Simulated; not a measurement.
Course of a relaxation: CaZr2N2

The cell of CaZr2N2 is invented: random cell by space group and Wyckoff sites (P4mm, No. 99). Lengths were set from tabulated atomic sizes, so they are only a guess.

```
Ca Zr N
1.0
     4.02853    0.00000    0.00000
     0.00000    4.02853    0.00000
     0.00000    0.00000    5.01189
Ca Zr N
1 2 2
Direct
  0.00000 0.00000 0.38916
  0.50000 0.00000 0.00619
  0.00000 0.50000 0.00619
  0.50000 0.50000 0.58485
  0.50000 0.50000 0.33350
```

The calculation used an electronic-structure code, DFT PBE, scalar-relativistic, plane waves, PAW. Cutoff 420 eV, Gaussian smearing, Γ-centred meshes. Cell and atoms relax first on a coarse mesh and then on a finer one. In between, the cell is made exact in the group found at 0.06 Å. In metals the finer mesh still leaves noise of several meV/atom or more. The steps can't lower the symmetry of their start. No spin polarisation in the relaxation; trial moments died out in a coarse test.

Steps on the 4×4×4 mesh (5 atoms, 14 steps). The free energy counts from the last step; the plane-wave basis is renewed at times, which shifts energy and pressure.

```tsv
step	ΔF (meV/atom)	V (Å³/atom)	P (GPa)	largest force component (eV/Å)
1	1006.3	16.27	3.67	5.827
2	669.2	16.14	-2.48	4.028
3	466.6	14.92	-0.34	2.033
4	444.5	14.61	0.88	1.234
5	419.4	14.62	0.17	0.516
6	401.0	14.54	2.10	0.915
7	273.7	14.77	5.88	2.024
8	115.1	15.10	10.75	0.303
9	49.4	16.14	1.75	0.528
10	17.8	16.46	2.88	0.221
11	14.6	16.83	0.26	0.031
12	1.8	16.83	0.97	0.033
13	0.4	17.07	0.18	0.005
14	0.0	17.07	0.18	0.005
```

The relaxed structure, after a last relaxation on the converged mesh:

```xyz
5
Lattice="3.7722 0.0000 0.0000 0.0000 3.7722 0.0000 0.0000 0.0000 5.9926" Properties=species:S:1:pos:R:3 pbc="T T T"
Ca    0.0000    0.0000    0.0000
Zr    1.8861    0.0000    2.9963
Zr    0.0000    1.8861    2.9963
N     1.8861    1.8861    1.5952
N     1.8861    1.8861    4.3974
```

The symmetry goes from P4mm (No. 99) to P4/mmm (No. 123). The volume per atom grows by 4.8 %, from 16.3 to 17.1 Å³. The shortest distance goes from 1.26 Å (N–N) to 2.35 Å (Zr–N). The energy falls by about 1.0 eV/atom (the start's value is from the coarse mesh). The end is written in a standard setting, so origin, axes and order of atoms can differ from the start's. Ca has 8 N at 3.11 Å and 8 Zr at 3.54 Å; around Zr lie 4 N at 2.35 Å, 4 Zr at 2.67 Å and 4 Ca at 3.54 Å; around N lie 4 Zr at 2.35 Å, 1 N at 2.80 Å and 4 Ca at 3.11 Å.

```yaml
Volume_per_atom: 17.05 Å³
Density: 4.88 g/cm³
Formation_energy: −0.38 eV/atom
Gap_on_the_10×10×6_mesh_of_the_5-atom_cell: 0 eV (a metal)
```

Energies over the elements count from the elements' standard structures at the same level (N₂ as a molecule), with no fitted energy shifts.

The last run used Gaussian smearing of 0.10 eV. Symmetry constrained the relaxation, so the result can be a saddle point. In all, the 3 runs took 4.3 min on 1 thread of Intel(R) Xeon(R) Processor @ 2.50GHz (Skylake/Cascade Lake), with other jobs on the host. Another cell of CaZr2N2 relaxed alike, in P-3m1, lies 0.76 eV/atom lower, so this cell isn't the stable form at this level.
